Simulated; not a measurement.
CuO:

```
CELL_PARAMETERS angstrom
2.83633 0.00000 0.00000
-1.41816 2.45633 0.00000
0.00000 0.00000 2.76811
ATOMIC_POSITIONS crystal
Cu 0.00000 0.00000 0.00000
O 0.66667 0.33333 0.50000
```

Measurements of this composition are mostly on another form, of space group No. 15.

```yaml
Program: an electronic-structure code
Task: relaxation of cell and atoms
Functional: PBEsol
Potentials_or_basis: built-in PAW
Cutoff: "420 eV (not typed: the program's choice for these potentials)"
k_mesh: 11 × 11 × 10
Occupations: fermi-dirac, width 0.05 eV
Spin: no spin polarisation
Hubbard_terms: Cu d U = 5.3 eV
```

At the start: volume 9.64 Å³/atom.

**Question.** Where does the relaxation end?

**Answer.** It ends after 9 steps and the volume is 9.39 Å³/atom (-2.7 %); space group P-6m2 (No. 187, to 0.05 Å).

The path:
| step | energy change (eV) | largest force (eV/Å) | volume (Å³) |
| --- | --- | --- | --- |
| 1 | 0.0000 | 0.0000 | 19.29 |
| 2 | -0.0249 | 0.0000 | 19.07 |
| 3 | -0.0332 | 0.0000 | 18.72 |
| 4 | -0.0330 | 0.0000 | 18.78 |
| 5 | -0.0330 | 0.0000 | 18.78 |
| 6 | -0.0312 | 0.0000 | 18.78 |
| 7 | -0.0313 | 0.0000 | 18.78 |
| 8 | -0.0313 | 0.0000 | 18.77 |
| 9 | -0.0313 | 0.0000 | 18.77 |

Final structure:
```xyz
2
Lattice="2.8596 0.0000 0.0000 -1.4298 2.4764 0.0000 0.0000 0.0000 2.6511" Properties=species:S:1:pos:R:3 pbc="T T T"
Cu    0.0000    0.0000    0.0000
O     1.4298    0.8255    1.3256
```

Caveat: the plane-wave basis is chosen anew once the cell has moved, so the energies of steps on either side of that aren't comparable; the pressure holds a Pulay correction of +0.8 GPa for the finite cutoff; an odd number of electrons without spin polarisation forces a metal; a magnetic or distorted state may lie lower; the run has no spin polarisation; U without spin polarisation on a metal has little footing; the PAW data sets come from PBE, with cores solved anew for the run's functional, which leaves a small shift of forces and pressure.

The PBEsol+U cell relaxation behind this (2 atoms in its input) needed 20 s of wall time on 2 threads of Arm Neoverse V2, with a peak memory of 0.33 GiB. Launch command: `dft run input.yaml --threads 2 --pin off --max-ram 5632MiB --backend cpu --events-out ev --progress --plain --runs-dir out`. The host was shared, so the time is rough. The program was a development build.
